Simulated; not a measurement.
Start of a relaxation of Mg₄S:

```cif
data_structure
_symmetry_space_group_name_H-M 'P 1'
_symmetry_Int_Tables_number 1
_cell_length_a 4.7585
_cell_length_b 4.7585
_cell_length_c 7.7587
_cell_angle_alpha 90.000
_cell_angle_beta 90.000
_cell_angle_gamma 90.000
_cell_volume 175.68
loop_
_atom_site_label
_atom_site_type_symbol
_atom_site_fract_x
_atom_site_fract_y
_atom_site_fract_z
_atom_site_occupancy
Mg1 Mg 0.00000 0.00000 0.00000 1
Mg2 Mg 0.50000 0.50000 0.00000 1
Mg3 Mg 0.50000 0.00000 0.40591 1
Mg4 Mg 0.00000 0.50000 0.59409 1
Mg5 Mg 0.00000 0.00000 0.50000 1
Mg6 Mg 0.50000 0.50000 0.50000 1
Mg7 Mg 0.50000 0.00000 0.10743 1
Mg8 Mg 0.00000 0.50000 0.89257 1
S1 S 0.50000 0.00000 0.60329 1
S2 S 0.00000 0.50000 0.39671 1
```

The calculation used an electronic-structure code, DFT PBE, scalar-relativistic, plane waves, PAW. Cutoff 420 eV, Gaussian smearing, Γ-centred meshes. Cell and atoms relax first on a coarse mesh, the cell is then made exact in the group found at 0.06 to 0.08 Å, and last on a converged mesh; the steps can't lower the symmetry of their start. No spin polarisation.

A guess keeps its type if space group and coordination stay and the shape of the cell changes little (axis ratios within about 15 %, angles within 6°); the volume may change.

**Question.** Will the relaxed cell still be of the starting type?

**Answer.** It doesn't keep its type. The symmetry goes from P4/nmm (No. 129) to P4/mmm (No. 123), and the primitive cell from 10 to 5 atoms. The volume per atom grows by 26.9 %, from 17.6 to 22.3 Å³. The shortest distance goes from 1.53 Å (Mg–S) to 2.56 Å (Mg–S). Counting neighbours within 15 % of an atom's shortest distance, the start has Mg 1/4/5/8, S 1 and the end Mg 1/4/8, S 6. In detail, at the end around Mg on a site of symmetry 4/mmm lie 8 Mg at 3.05 Å; around Mg on a site of symmetry 4mm lie 1 S at 2.56 Å and 4 Mg at 3.05 Å; around S lie 6 Mg at 2.56–2.58 Å; 1 more site not described.

```
CELL_PARAMETERS angstrom
3.64906 0.00000 0.00000
0.00000 3.64906 0.00000
0.00000 0.00000 8.37184
ATOMIC_POSITIONS crystal
Mg 0.00000 0.00000 0.00000
Mg 0.50000 0.50000 0.19414
Mg 0.50000 0.50000 0.80586
Mg 0.00000 0.00000 0.50000
S 0.50000 0.50000 0.50000
```

Energies over the elements count from the elements' standard structures at the same level, with no fitted energy shifts.

**Question.** At what energy does it end?

**Answer.** −0.38 eV/atom.

The last run used an 8×8×4 mesh (in the run's order of axes) for its 5-atom cell and Gaussian smearing of 0.10 eV. The reference form of S is held partly by dispersion forces, which this level lacks. A structure relaxed within its symmetry needn't be a true minimum. Another cell of the same search, in P-3m1, lies 78 meV/atom lower, so this cell isn't the stable form at this level.

In counts of neighbours, a slash parts the counts of unlike sites.

Timing: 3 of the runs behind this (PBE cell relaxation; inputs of 5 to 10 atoms) needed 69 s to 3.8 min of wall time each, on one thread of AMD EPYC (Zen 3). Launch command: `dft run input.yaml --threads 1 --pin off --max-ram 2560MiB --backend cpu --events-out ev --progress --plain --runs-dir out`. The hosts were shared with other jobs. The program was a development build.
